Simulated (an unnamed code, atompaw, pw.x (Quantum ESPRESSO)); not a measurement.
**Mo (fcc): variants of one PAW (atompaw) potential in the solid**

```json
{
 "Element": "Mo (Z = 42)",
 "Generator": "atompaw 4.2.0.5",
 "Type": "PAW",
 "Functional": "PBE",
 "Relativity": "scalar-relativistic",
 "Frozen core": "[Ar] 3d10 4s2",
 "Valence charge": "12",
 "Reference configuration": "4p6 4d5 5s1 5p0",
 "Partial waves": "5s (bound): rc 3.00 bohr; 5s channel at 0.5 Ry: rc 3.00 bohr; 4p (bound): rc 2.20 bohr; 5p (bound, empty): rc 3.00 bohr; 4d (bound): rc 3.00 bohr; 4d channel at 2.3 Ry: rc 3.00 bohr",
 "Local potential": "bessel scheme, radius 2.25 bohr",
 "Core correction": "smooth core density matched at 2.55 bohr",
 "Augmentation charge": "besselshape compensation charge, radius 2.70 bohr; PAW radius 3.00 bohr; waves and projectors: custom polynom vanderbiltortho"
}
```

Crystal test: fcc Mo in pw.x 7.5, no spin, 14³ k-points, Fermi–Dirac smearing 0.01 Ry, cutoffs set for each file from its atomic test. The reference is all-electron LAPW (unnamed code) with the same functional, mesh and smearing; V0 and B0 come from Birch–Murnaghan fits to the pressures at five volumes. Errors are pseudo minus all-electron; Δ is the rms difference of the E(V) curves that follow from these fits, minima aligned, over ±6 % about the mean V0. Mesh and smearing are coarse, so the numbers serve the comparison and aren't converged zero-temperature values; the lattice is a test structure that the element need not adopt.

All-electron: a0 = 4.005 Å (V0 = 16.06 Å³/atom), B0 = 235.3 GPa.

Base: The largest radius (3.00 bohr) exceeds half the bond length (2.67 bohr), so the spheres overlap, which is one possible source of error among others. This is a poor potential for the solid.

| change | cutoffs (Ry) | pw.x | a0 (Å) | a0 error (%) | B0 error (%) | Δ (meV/atom) | mean pressure error (GPa) |
| --- | --- | --- | --- | --- | --- | --- | --- |
| base | 40/400 | converged | 4.055 | +1.25 | -2.3 | 31.3 | +9.50 |
| local potential bessel scheme, radius 2.24 bohr | 40/400 | converged | 4.056 | +1.29 | -2.2 | 32.0 | +9.71 |
| augmentation besselshape compensation charge, radius 1.68 bohr; PAW radius 3.00 bohr; waves and projectors: custom polynom vanderbiltortho | 40/400 | failed: no self-consistency to 1e-9 Ry within 70 iterations | – | – | – | – | – |
| wave 5p (bound): rc 3.00 bohr becomes 5p (bound): rc 1.74 bohr | 40/400 | converged | 4.055 | +1.25 | -2.1 | 31.2 | +9.47 |
| augmentation sinc compensation charge, radius 2.70 bohr; PAW radius 3.00 bohr; waves and projectors: custom polynom vanderbiltortho | 40/400 | converged | 4.052 | +1.17 | -3.0 | 29.1 | +8.75 |

**Question.** Give the row for: core [Ar] 3d10, valence charge 14; reference 4s2 4p6 4d5 5s0 5p1; waves now 4s (bound): rc 1.30 bohr; 5s (bound): rc 2.20 bohr; 4p (bound): rc 2.00 bohr; 5p (bound): rc 2.20 bohr; 4d (bound): rc 2.20 bohr; 4d channel at 0.45 Ry: rc 2.20 bohr; local potential bessel scheme, radius 1.85 bohr; core correction smooth core density matched at 2.00 bohr; augmentation besselshape compensation charge, radius 1.65 bohr; PAW radius 2.20 bohr; waves and projectors: custom polynom vanderbiltortho.

**Answer.** pw.x: converged; mean pressure error (GPa): +1.87; a0 (Å): 4.015; a0 error (%): +0.25; B0 error (%): +0.4; Δ (meV/atom): 6.4.

Run times: 6 of the runs behind this (atompaw) needed 9.1 to 15 s of wall time each (median 9.4 s), on one thread of Intel Xeon Platinum 8259CL. Launch command: `atompaw < Mo.input > Mo.log`. The hosts were shared with other jobs.
